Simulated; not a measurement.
Input file:

```yaml
crystal:
  lattice:
    - [3.4893967654, 0.0, 0.0]
    - [-1.7446983827, 3.0219062427, 0.0]
    - [0.0, 0.0, 32.0]
  atoms:
    - { symbol: Ta, position: [0.0, 0.0, 0.5054800785] }
    - { symbol: S, position: [0.3333333333, 0.6666666667, 0.549981472] }
    - { symbol: Te, position: [0.6666666667, 0.3333333333, 0.4445384495] }
  periodic: [true, true, false]
basis:
  ecutwfc: 420
kpoints:
  mp_grid: { grid: [15, 15, 1] }
hamiltonian:
  xc: pbe
  dispersion: d3bj
scf:
  occupations: { method: gaussian, width: 0.1 }
output:
  forces: true
  stress: true
  eigenvalues: true
relax:
  adjacent_minimum: "off"
  f_tol: 0.005
  max_steps: 80
  cell: { stress_2d_tol: 0.02 }
```

It can be run as
```bash
dft run input.yaml --threads 1 --pin off --backend cpu --events-out ev --progress --plain --runs-dir out  # memory cap (--max-ram) not shown
```

Method: DFT PBE+D3(BJ), scalar-relativistic, plane waves, PAW.

From the run's log, abridged:

```
Pseudopotentials: kind: paw
Pseudopotential: Ta, paw, valence charge 13, recommended cutoff 420 eV (normal)
Pseudopotential: S, paw, valence charge 6, recommended cutoff 420 eV (normal)
Pseudopotential: Te, paw, valence charge 16, recommended cutoff 420 eV (normal)
Functional definition: PBE
Crystal: 3 atoms, lattice volume = 337.428 Å³
Basis set: ecut = 420 eV, 6569 PW (Γ), exchange–correlation on 48×48×432 points (8 copies of the dense FFT grid, shifted against one another)
Bands: 22, of which v1, the nominal top of the filled ones, is band 18 counted from 1 (17 counted from 0)
Symmetry: 6 space group operations
Space group: P3m1 (ITA 156), of the structure as read, at distance tolerance 7.0e-5 Å
k-points: 27 of 225 (time reversal used)
Initial density: superposition of atomic densities (neutral atoms: chi_scale 0, normalization atom), corrected by the library's trained network
Initial wavefunctions: pseudopotential atomic-orbital guess
Functional: x = pbe(κ = 0.804, μ = 0.21951497), c = pbe(β = 0.06672455)
SCF iter   1: F=—  HF=-17817.179597 eV  |F-HF|=—  |Δ(HF+E_count)|=         —  Δρ=1.90e-3  dr2=1.60e-1  ethr=1.77e-3  ⟨swp⟩=13.1  Hψ=4618  notcnv=0
SCF iter   2: F=—  HF=-17817.171175 eV  |F-HF|=—  |Δ(HF+E_count)|=   8.42e-3  Δρ=7.14e-4  dr2=6.38e-3  ethr=4.56e-4  ⟨swp⟩=2.5  Hψ=1029  notcnv=0  defer=3
SCF iter   3: F=—  HF=-17817.171236 eV  |F-HF|=—  |Δ(HF+E_count)|=   6.06e-5  Δρ=2.66e-4  dr2=1.58e-3  ethr=1.82e-5  ⟨swp⟩=3.6  Hψ=1293  notcnv=0  defer=3
SCF iter   4: F=—  HF=-17817.171183 eV  |F-HF|=—  |Δ(HF+E_count)|=   5.26e-5  Δρ=1.37e-4  dr2=1.05e-4  ethr=4.50e-6  ⟨swp⟩=3.2  Hψ=1187  notcnv=0  defer=3
SCF iter   5: F=—  HF=-17817.171166 eV  |F-HF|=—  |Δ(HF+E_count)|=   1.78e-5  Δρ=3.63e-5  dr2=5.87e-6  ethr=3.01e-7  ⟨swp⟩=3.0  Hψ=1215  notcnv=0  defer=3
SCF iter   6: F=—  HF=-17817.171214 eV  |F-HF|=—  |Δ(HF+E_count)|=   4.85e-5  Δρ=8.66e-6  dr2=4.28e-7  ethr=1.68e-8  ⟨swp⟩=3.2  Hψ=1218  notcnv=0  defer=3
SCF iter   7: F=-17817.171215 eV  HF=-17817.171215 eV  |F-HF|=7.91e-8  |Δ(HF+E_count)|=   3.77e-7  Δρ=2.83e-6  dr2=3.98e-8  ethr=2.86e-10  ⟨swp⟩=14.6  Hψ=3958  notcnv=0
SCF 1 converged in 7 iterations: F = -17817.171215 eV  dr2 = 3.98e-8
relax step   1: F+E_penalty+E_count = -17817.17121463 eV  Δ(F+E_penalty+E_count) = +0.000e0 eV  max|allowed force component| = 6.918e-2 eV/Å  Δτ_max = 0.0000 Å  P = +0.075 N/m  Ω = 337.428 Å³  fix = [c, alpha, beta]  reactions: c +0.000 N/m (7 SCF iters, dr2 threshold 1.00e-7 eV, accepted)
Crystal: 3 atoms, lattice volume = 339.027 Å³
Basis set: ecut = 420 eV, 6605 PW (Γ), exchange–correlation on 48×48×432 points (8 copies of the dense FFT grid, shifted against one another)
Initial density: handed on by an earlier stage of this run
Initial wavefunctions: those handed on with the density
SCF iter   1: F=—  HF=-17817.171192 eV  |F-HF|=—  |Δ(HF+E_count)|=         —  Δρ=3.17e-4  dr2=6.16e-4  ethr=1.63e-6  ⟨swp⟩=4.2  Hψ=4842  notcnv=0
SCF iter   2: F=—  HF=-17817.171102 eV  |F-HF|=—  |Δ(HF+E_count)|=   8.99e-5  Δρ=1.07e-4  dr2=5.23e-5  ethr=1.63e-6  ⟨swp⟩=3.2  Hψ=1183  notcnv=0
SCF iter   3: F=—  HF=-17817.171160 eV  |F-HF|=—  |Δ(HF+E_count)|=   5.79e-5  Δρ=7.87e-5  dr2=4.56e-5  ethr=1.49e-7  ⟨swp⟩=3.1  Hψ=1315  notcnv=0
SCF iter   4: F=—  HF=-17817.171152 eV  |F-HF|=—  |Δ(HF+E_count)|=   7.51e-6  Δρ=1.88e-5  dr2=3.54e-6  ethr=1.30e-7  ⟨swp⟩=2.8  Hψ=1146  notcnv=0
SCF iter   5: F=-17817.171153 eV  HF=-17817.171153 eV  |F-HF|=4.36e-8  |Δ(HF+E_count)|=   8.54e-7  Δρ=5.34e-6  dr2=1.29e-7  ethr=8.55e-10  ⟨swp⟩=10.4  Hψ=4332  notcnv=0
SCF 2 converged in 5 iterations: F = -17817.171153 eV  dr2 = 1.29e-7
relax step   2: F+E_penalty+E_count = -17817.17115329 eV  Δ(F+E_penalty+E_count) = +6.134e-5 eV  max|allowed force component| = 1.000e-1 eV/Å  Δτ_max = 0.0137 Å  P = +0.142 N/m  Ω = 339.027 Å³  energy of the carried Pulay correction = -6.085e-5 eV  fix = [c, alpha, beta]  (5 SCF iters, dr2 threshold 2.99e-7 eV, rejected (line search))
Crystal: 3 atoms, lattice volume = 338.383 Å³
Basis set: ecut = 420 eV, 6593 PW (Γ), exchange–correlation on 48×48×432 points (8 copies of the dense FFT grid, shifted against one another)
SCF iter   1: F=—  HF=-17817.171647 eV  |F-HF|=—  |Δ(HF+E_count)|=         —  Δρ=1.85e-4  dr2=1.85e-4  ethr=5.10e-7  ⟨swp⟩=4.4  Hψ=4931  notcnv=0
SCF iter   2: F=—  HF=-17817.171615 eV  |F-HF|=—  |Δ(HF+E_count)|=   3.22e-5  Δρ=5.34e-5  dr2=1.09e-5  ethr=5.10e-7  ⟨swp⟩=2.8  Hψ=962  notcnv=0
SCF iter   3: F=—  HF=-17817.171586 eV  |F-HF|=—  |Δ(HF+E_count)|=   2.90e-5  Δρ=2.62e-5  dr2=6.23e-6  ethr=3.11e-8  ⟨swp⟩=3.1  Hψ=1279  notcnv=0
SCF iter   4: F=—  HF=-17817.171585 eV  |F-HF|=—  |Δ(HF+E_count)|=   1.94e-7  Δρ=1.06e-5  dr2=8.68e-7  ethr=1.78e-8  ⟨swp⟩=2.9  Hψ=1234  notcnv=0
SCF iter   5: F=—  HF=-17817.171663 eV  |F-HF|=—  |Δ(HF+E_count)|=   7.76e-5  Δρ=3.09e-6  dr2=4.63e-8  ethr=2.48e-9  ⟨swp⟩=3.1  Hψ=1250  notcnv=0
SCF iter   6: F=—  HF=-17817.171663 eV  |F-HF|=—  |Δ(HF+E_count)|=   2.76e-8  Δρ=6.12e-7  dr2=2.76e-9  ethr=1.32e-10  ⟨swp⟩=3.4  Hψ=1256  notcnv=0
SCF iter   7: F=—  HF=-17817.171663 eV  |F-HF|=—  |Δ(HF+E_count)|=   1.49e-8  Δρ=1.68e-7  dr2=1.38e-10  ethr=7.89e-12  ⟨swp⟩=3.3  Hψ=1191  notcnv=0
SCF iter   8: F=—  HF=-17817.171663 eV  |F-HF|=—  |Δ(HF+E_count)|=   2.16e-9  Δρ=4.62e-8  dr2=7.20e-12  ethr=1.00e-12  ⟨swp⟩=3.0  Hψ=1158  notcnv=0
SCF iter   9: F=-17817.171663 eV  HF=-17817.171663 eV  |F-HF|=7.28e-11  |Δ(HF+E_count)|=  4.11e-10  Δρ=1.27e-8  dr2=4.11e-13  ethr=1.00e-12  ⟨swp⟩=12.9  Hψ=4221  notcnv=0
SCF 3 converged in 9 iterations: F = -17817.171663 eV  dr2 = 4.11e-13
relax step   3: F+E_penalty+E_count = -17817.17166303 eV  Δ(F+E_penalty+E_count) = -4.484e-4 eV  max|allowed force component| = 1.363e-2 eV/Å  Δτ_max = 0.0067 Å  P = +0.058 N/m  Ω = 338.383 Å³  energy of the carried Pulay correction = -3.638e-5 eV  fix = [c, alpha, beta]  reactions: c +0.000 N/m (9 SCF iters, accepted)
Crystal: 3 atoms, lattice volume = 339.029 Å³
SCF iter   1: F=—  HF=-17817.171623 eV  |F-HF|=—  |Δ(HF+E_count)|=         —  Δρ=6.71e-5  dr2=1.05e-4  ethr=2.87e-7  ⟨swp⟩=3.0  Hψ=4488  notcnv=0
SCF iter   2: F=—  HF=-17817.171614 eV  |F-HF|=—  |Δ(HF+E_count)|=   8.87e-6  Δρ=3.04e-5  dr2=3.51e-6  ethr=2.87e-7  ⟨swp⟩=2.3  Hψ=761  notcnv=0
SCF iter   3: F=—  HF=-17817.171653 eV  |F-HF|=—  |Δ(HF+E_count)|=   3.96e-5  Δρ=9.88e-6  dr2=1.56e-6  ethr=1.00e-8  ⟨swp⟩=3.7  Hψ=1308  notcnv=0
SCF iter   4: F=—  HF=-17817.171654 eV  |F-HF|=—  |Δ(HF+E_count)|=   2.21e-7  Δρ=4.08e-6  dr2=3.81e-7  ethr=4.47e-9  ⟨swp⟩=2.8  Hψ=874  notcnv=0
SCF iter   5: F=—  HF=-17817.171654 eV  |F-HF|=—  |Δ(HF+E_count)|=   3.64e-8  Δρ=1.07e-6  dr2=1.38e-8  ethr=1.09e-9  ⟨swp⟩=2.5  Hψ=910  notcnv=0
SCF iter   6: F=-17817.171654 eV  HF=-17817.171654 eV  |F-HF|=4.13e-9  |Δ(HF+E_count)|=   4.41e-9  Δρ=3.07e-7  dr2=8.42e-10  ethr=3.32e-11  ⟨swp⟩=10.9  Hψ=3360  notcnv=0
SCF 4 converged in 6 iterations: F = -17817.171654 eV  dr2 = 8.42e-10
relax step   4: F+E_penalty+E_count = -17817.17165360 eV  Δ(F+E_penalty+E_count) = +9.430e-6 eV  max|allowed force component| = 1.180e-2 eV/Å  Δτ_max = 0.0012 Å  P = -0.052 N/m  Ω = 339.029 Å³  energy of the carried Pulay correction = -6.091e-5 eV  fix = [c, alpha, beta]  reactions: c  0.000 N/m (6 SCF iters, dr2 threshold 1.16e-8 eV, accepted)
Crystal: 3 atoms, lattice volume = 338.796 Å³
SCF iter   1: F=—  HF=-17817.171637 eV  |F-HF|=—  |Δ(HF+E_count)|=         —  Δρ=3.39e-5  dr2=2.15e-5  ethr=5.93e-8  ⟨swp⟩=3.0  Hψ=4450  notcnv=0
SCF iter   2: F=—  HF=-17817.171601 eV  |F-HF|=—  |Δ(HF+E_count)|=   3.59e-5  Δρ=1.63e-5  dr2=9.15e-7  ethr=5.93e-8  ⟨swp⟩=2.1  Hψ=765  notcnv=0
SCF iter   3: F=—  HF=-17817.171677 eV  |F-HF|=—  |Δ(HF+E_count)|=   7.52e-5  Δρ=6.26e-6  dr2=3.81e-7  ethr=2.61e-9  ⟨swp⟩=3.5  Hψ=1256  notcnv=0
SCF iter   4: F=—  HF=-17817.171677 eV  |F-HF|=—  |Δ(HF+E_count)|=   1.26e-7  Δρ=2.23e-6  dr2=8.85e-8  ethr=1.09e-9  ⟨swp⟩=2.6  Hψ=856  notcnv=0
SCF iter   5: F=-17817.171677 eV  HF=-17817.171677 eV  |F-HF|=1.01e-9  |Δ(HF+E_count)|=   1.57e-8  Δρ=6.59e-7  dr2=4.35e-9  ethr=2.48e-11  ⟨swp⟩=8.4  Hψ=3761  notcnv=0
SCF 5 converged in 5 iterations: F = -17817.171677 eV  dr2 = 4.35e-9
relax step   5: F+E_penalty+E_count = -17817.17167665 eV  Δ(F+E_penalty+E_count) = -2.305e-5 eV  max|allowed force component| = 3.366e-3 eV/Å  Δτ_max = 0.0002 Å  P = -0.001 N/m  Ω = 338.796 Å³  energy of the carried Pulay correction = -5.205e-5 eV  fix = [c, alpha, beta]  reactions: c  0.000 N/m (5 SCF iters, dr2 threshold 8.70e-9 eV, accepted)
Initial wavefunctions: pseudopotential atomic-orbital guess (no wavefunctions were taken with the density)
SCF iter   1: F=—  HF=-17817.170917 eV  |F-HF|=—  |Δ(HF+E_count)|=         —  Δρ=3.51e-5  dr2=9.63e-8  ethr=2.30e-7  ⟨swp⟩=6.4  Hψ=7392  notcnv=0
SCF iter   2: F=—  HF=-17817.171727 eV  |F-HF|=—  |Δ(HF+E_count)|=   8.11e-4  Δρ=9.18e-7  dr2=3.18e-9  ethr=2.75e-10  ⟨swp⟩=4.5  Hψ=1805  notcnv=0
SCF iter   3: F=—  HF=-17817.171727 eV  |F-HF|=—  |Δ(HF+E_count)|=   4.39e-8  Δρ=4.86e-7  dr2=1.40e-9  ethr=9.10e-12  ⟨swp⟩=3.7  Hψ=1410  notcnv=0
SCF iter   4: F=—  HF=-17817.171727 eV  |F-HF|=—  |Δ(HF+E_count)|=   5.12e-8  Δρ=1.39e-7  dr2=9.14e-11  ethr=4.00e-12  ⟨swp⟩=2.9  Hψ=978  notcnv=0
SCF iter   5: F=—  HF=-17817.171727 eV  |F-HF|=—  |Δ(HF+E_count)|=   2.58e-9  Δρ=4.91e-8  dr2=1.46e-11  ethr=1.00e-12  ⟨swp⟩=2.5  Hψ=953  notcnv=0
SCF iter   6: F=-17817.171727 eV  HF=-17817.171727 eV  |F-HF|=9.82e-11  |Δ(HF+E_count)|=   1.26e-9  Δρ=1.03e-8  dr2=5.61e-13  ethr=1.00e-12  ⟨swp⟩=15.0  Hψ=4357  notcnv=0
SCF 6 converged in 6 iterations: F = -17817.171727 eV  dr2 = 5.61e-13
SCF converged after 6 iterations
Free energy (F): -17817.171727 eV
Harris-Foulkes:  -17817.171727 eV  (|F-HF|=9.82e-11)
Internal energy: -17817.158308 eV  (E = F + TS)
E sigma→0 (E₀):  -17817.165018 eV
Entropy (-TS):   -0.013420 eV (-4.473 meV/atom)
Fermi energy:    -4.548410 eV
--- Per-component energies (eV) ---
  E_band       = -971.677884
  E_kinetic    = 654.146857
  E_local      = -68997.233821  (includes V_loc(G=0)·N_el)
  E_nonlocal   = -267.486905
  E_hartree    = 34266.651406
  E_xc         = -440.234757
  E_vxc        = -396.111838  (∫ρ·V_xc dr)
  E_paw        = -13659.481826  (= ΣΔE_a)
  E_vpaw       = -498.294872  (= ΣTr[D̂ρ^β])
  E_aug_tail   = -0.000025  (compensation charges beyond the density's cutoff)
  E_ewald      = 30627.460977
  E_disp       = -0.980213  (pairwise vdW)
  E_smearing   = -0.013420  (= −TS)
--- Forces (eV/Å), atoms counted from 1 ---
  atom   1  Ta     0.00000000     0.00000000     0.00333641
  atom   2  S      0.00000000     0.00000000    -0.00169372
  atom   3  Te     0.00000000     0.00000000    -0.00164305
--- 2D stress c σ (N/m, compression-positive) ---
       -0.000504       0.000000       0.000000
        0.000000      -0.000504       0.000000
        0.000000       0.000000       0.000000
  P = ½ c Tr σ = -0.0005 N/m
--- Band table (eV; the first three rows and the last of 27) ---
  k-point 0: bands = ["-73.2210", "-41.5685", "-41.5685", "-41.5170", "-41.5170", "-41.5017", "-39.6958", "-39.6797", "-39.6797", "-18.7278", "-17.2008", "-10.5152", "-8.1073", "-8.1073", "-7.4649", "-4.4148", "-4.4148", "-4.1527", "-3.8806", "-3.8806", "-1.2065", "-0.4483"]
  k-point 1: bands = ["-73.2207", "-41.5686", "-41.5675", "-41.5176", "-41.5171", "-41.5013", "-39.6937", "-39.6877", "-39.6815", "-18.6761", "-17.1646", "-10.4446", "-8.3580", "-8.0878", "-7.2621", "-4.9442", "-4.7027", "-4.2861", "-3.5901", "-3.5739", "-1.0913", "-0.8235"]
  k-point 2: bands = ["-73.2198", "-41.5691", "-41.5646", "-41.5193", "-41.5177", "-41.5000", "-39.7106", "-39.6874", "-39.6865", "-18.5300", "-17.0545", "-10.2422", "-8.7657", "-8.0425", "-7.0150", "-5.9243", "-5.0923", "-4.4339", "-3.3684", "-3.2058", "-1.3401", "-0.7852"]
  k-point 26: bands = ["-73.2134", "-41.5625", "-41.5540", "-41.5281", "-41.5248", "-41.4909", "-39.8070", "-39.8045", "-39.6398", "-17.4828", "-15.3020", "-9.8600", "-9.6526", "-9.4327", "-8.1496", "-7.9697", "-7.6384", "-3.5203", "-3.2569", "-3.2533", "-0.8036", "-0.2185"]
--- Relaxed structure (5 steps of the walk, 4 accepted, 1 SCFs on fresh bases) ---
  F+E_penalty+E_count = -17817.17172747 eV   max|allowed force component| = 3.337e-3 eV/Å   (the final SCF, on the basis selected at the relaxed cell)
  cell:  # Å, volume = 338.7957 Å³
    - [3.49646047, 0.0, 0.0]
    - [-1.74823023, 3.02802359, 0.0]
    - [0.0, 0.0, 32.0]
  atoms:
    - { symbol: Ta, position: [0.0, 0.0, 0.50552237] }
    - { symbol: S, position: [0.33333333, 0.66666666, 0.54973388] }
    - { symbol: Te, position: [0.66666666, 0.33333333, 0.44474374] }
```

The relaxation met its thresholds.

Spin–orbit coupling is left out, which can shift energies with elements as heavy as these. Spin polarisation was left out, and a magnetic state may lie lower.

Timing: a run of the PBE+D3(BJ) cell relaxation behind this (3 atoms in its input) took 2.6 min of wall time on one thread (processor not recorded). The program was a development build.
